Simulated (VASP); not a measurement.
GaF:

```xyz
2
Lattice="0.0000 2.5770 2.5770 2.5770 0.0000 2.5770 2.5770 2.5770 0.0000" Properties=species:S:1:pos:R:3 pbc="T T T"
Ga    1.2885    1.2885    1.2885
F     0.0000    0.0000    0.0000
```

The cell was built by a generator and needn't be a form met in nature.

* Program: VASP 6.6.1
* Task: relaxation of cell and atoms
* Functional: PBE
* Potentials or basis: VASP PAW PBE potentials, release 64 (Ga_d, F)
* Cutoff: 600 eV
* k mesh: 9 × 9 × 9
* Occupations: fermi-dirac, width 0.05 eV
* Spin: no spin polarisation

At the start: pressure 14.4 GPa; volume 17.11 Å³/atom.

Problem. How do energy, volume and symmetry change on relaxing?

Solution. Over 20 steps the energy falls by 205.4 meV/atom and the volume is 22.83 Å³/atom (+33.4 %); space group F-43m (No. 216, to 0.05 Å).

The path:
```
step  energy change (eV)  largest force (eV/Å)  pressure (GPa)  volume (Å³)
   1              0.0000                0.0000           14.44        34.23
   2             -0.3870                0.0000            2.50        42.45
   3             -0.4000                0.0000           -1.44        48.05
   4             -0.4109                0.0000           -0.06        45.78
   5             -0.4109                0.0000            0.09        45.52
   6             -0.4109                0.0000            0.10        45.52
   7             -0.4109                0.0000            0.09        45.53
   8             -0.4109                0.0000            0.10        45.53
   9             -0.4109                0.0000            0.10        45.53
  10             -0.4109                0.0000            0.10        45.53
  11             -0.4109                0.0000            0.10        45.53
  12             -0.4109                0.0000            0.10        45.53
  13             -0.4109                0.0000            0.10        45.53
  14             -0.4109                0.0000            0.09        45.53
  15             -0.4109                0.0000            0.09        45.53
  16             -0.4109                0.0000            0.09        45.54
  17             -0.4109                0.0000            0.08        45.54
  18             -0.4109                0.0000            0.07        45.56
  19             -0.4109                0.0000            0.05        45.60
  20             -0.4109                0.0000           -0.01        45.67
```

Final structure:
```yaml
crystal:
  lattice:
    - [0.00000, 2.83695, 2.83695]
    - [2.83695, 0.00000, 2.83695]
    - [2.83695, 2.83695, 0.00000]
  atoms:
    - { symbol: Ga, position: [0.25000, 0.25000, 0.25000] }
    - { symbol: F, position: [0.00000, 0.00000, 0.00000] }
```

Caveat: the volume moved by over 15 % at a fixed basis, so the end points are rough.

Run time: the PBE cell relaxation behind this (2 atoms in its input) took 80 s of wall time on one MPI rank of Intel Xeon 6975P-C (Granite Rapids). The command was `mpirun -np 1 vasp_std > vasp.out`. The host was shared with other jobs, which can slow a run.
